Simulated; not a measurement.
# ScS under strong compression

```xyz
2
Lattice="0.0000 2.6088 2.6088 2.6088 0.0000 2.6088 2.6088 2.6088 0.0000" Properties=species:S:1:pos:R:3 pbc="T T T"
Sc    2.6088    2.6088    2.6088
S     0.0000    0.0000    0.0000
```

The base volume is that of a database entry, with shape and atoms relaxed on PAW files at held volume, so it needn't be at zero pressure; the structure needn't be the stable phase, at rest or compressed.

Its volume is scaled, and at each volume shape and atoms are relaxed on PAW files; all methods then take that cell.

All numbers are PBE results (scalar-relativistic) from the program, with a Γ-centred 12×12×12 k mesh, Fermi–Dirac smearing of 0.05 eV, no spin polarisation. Methods: LAPW: all electrons, basis error target 1 meV/atom; PAW: frozen-core files, cutoff 420 eV; crystal datasets: all electrons, by PAW datasets that the program makes for each cell.

Energies are extrapolated to zero smearing and count from the unscaled cell; pressure is positive in compression; gaps take the mesh and a band path. No temperature or zero-point motion is included.

```
V/V0  V (Å³/atom)  P LAPW (GPa)  ΔE LAPW (eV/atom)  P PAW − LAPW (GPa)  ΔE PAW − LAPW (meV/atom)  space group  shortest distance (Å)
1.00        17.75         -0.03              0.000               -0.01                       0.0        Fm-3m                  2.609
0.90        15.98             ?              0.066               -0.01                      -0.1        Fm-3m                  2.519
0.80        14.20          35.6              0.324               -0.02                      -0.3        Fm-3m                  2.422
0.60        10.65         145.6              2.098               -0.01                      -0.8        Fm-3m                  2.200
```

(1) Fill in "P LAPW (GPa)" for the row "0.90".

(2) At the smallest volume, how far do crystal datasets lie from LAPW in pressure?

(3) How do the Löwdin populations by LAPW change from the unscaled cell to the last row?

## Answers

(1) 13.11.

(2) crystal datasets: 0.00 GPa, on a LAPW pressure of 145.6 GPa.

(3) Sc 3s 1.98 → 1.93, Sc 4s 0.43 → 0.40, Sc 3d 2.04 → 2.72, S 3s 1.67 → 1.47, S 3p 4.79 → 4.39 electrons an atom. These are projections on the shells that the free atoms fill; 0.11 e a cell lies outside them at the start and 0.15 e at the end.

Cost: 9 timed runs behind this (inputs of 2 atoms) took 0.95 to 5.3 s of wall time each (median 3 s), on one thread of AMD EPYC 9R45 (Zen 5). Launch command: `dft run input.yaml --threads 1 --pin off --max-ram 2048MiB --backend cpu --events-out ev --progress --plain --runs-dir out`. The hosts were shared with other jobs. The program was a development build.
